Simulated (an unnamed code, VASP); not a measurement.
# Two plane-wave programs on SiS2

File INCAR:

```
SYSTEM = SiS2
ALGO = Fast ; EDIFF = 1E-6
ENCUT = 520 ; GGA = PE
ISIF = 2 ; ISMEAR = -1
LASPH = .True. ; LCHARG = .True.
LELF = .True. ; LREAL = .False.
LVHAR = .True. ; LWAVE = .False.
NBANDS = 15 ; NELM = 100
PREC = Accurate ; SIGMA = 0.02
```

KPOINTS

```
k-points
0
Gamma
  10 10 10
  0 0 0
```

The input POSCAR:

```
SiS2
1.0
    1.6011828048      0.9244433234      5.7877536208
   -1.6011828048      0.9244433234      5.7877536208
    0.0000000000     -1.8488866467      5.7877536208
Si S
1 2
Direct
    0.0000000000      0.0000000000      0.0000000000
    0.2570386139      0.2570386139      0.2570386139
    0.7429613861      0.7429613861      0.7429613861
```

Input for the unnamed code:

```yaml
crystal:
  lattice:
    - [1.6011828048, 0.9244433234, 5.7877536208]
    - [-1.6011828048, 0.9244433234, 5.7877536208]
    - [0.0, -1.8488866467, 5.7877536208]
  atoms:
    - { symbol: Si, position: [0.0, 0.0, 0.0] }
    - { symbol: S, position: [0.2570386139, 0.2570386139, 0.2570386139] }
    - { symbol: S, position: [0.7429613861, 0.7429613861, 0.7429613861] }
kpoints:
  mp_grid: { grid: [10, 10, 10] }
  band_path:
    path:
      - [0.0, 0.0, 0.0]
      - [0.5, 0.5, 0.5]
      - [0.8163254898, 0.1836745102, 0.5]
      - [0.5, -0.1836745102, 0.1836745102]
      - [0.5, 0.0, 0.0]
      - [0.3418372551, -0.3418372551, 0.0]
      - [0.6581627449, 0.0, 0.3418372551]
      - [0.5, 0.0, 0.5]
      - [0.226562, 0.356771, 0.356771]
      - [0.0, 0.5, 0.5]
    npoints: 1
hamiltonian:
  xc: pbe
scf:
  occupations: { method: fermi_dirac, width: 0.02 }
  n_extra_bands: 4
output:
  forces: true
  stress: true
  eigenvalues: true
  write_density: true
  write_potential: true
  elf: true
  volumetric_format: npy
```

Change from the starting cell: hydrostatic strain -2.4%.

Alike in both runs: task single point; functional PBE; k mesh 10 × 10 × 10; occupations fermi-dirac, width 0.02 eV; no spin polarisation.

|  | VASP | unnamed code |
| --- | --- | --- |
| version | VASP 6.6.1 | unnamed code |
| potentials or method | VASP PAW PBE potentials, release 64 (Si, S) | plane waves, PAW |
| plane-wave cutoff (eV) | 520 | 420 |
| valence electrons in the cell | 16 | 16 |

```csv
,VASP,unnamed code,unnamed code less VASP
gap on the k mesh at the Fermi level (eV),1.03,1.04,+0.005
pressure (GPa),7.7,8.0,+0.29
largest component of the traceless stress (GPa),2.80,2.83,+0.021
rms of the force components (eV/Å),0.072,0.085,+0.0125
```

Atom by atom the forces differ by 0.013 eV/Å (rms over components). With one functional, cell and mesh, what is left measures potentials, basis and numerics.

A k mesh can miss the band edges.

Run times:

- unnamed code: 4 s of wall time on 4 threads (processor not recorded), started by `dft run input.yaml --threads 4 --pin off --max-ram 3686MiB --backend cpu --events-out ev --progress --plain --runs-dir out`.

Each run was timed once on a shared host, so it is rough. A run may also have computed things that aren't shown. The unnamed code was a development build.
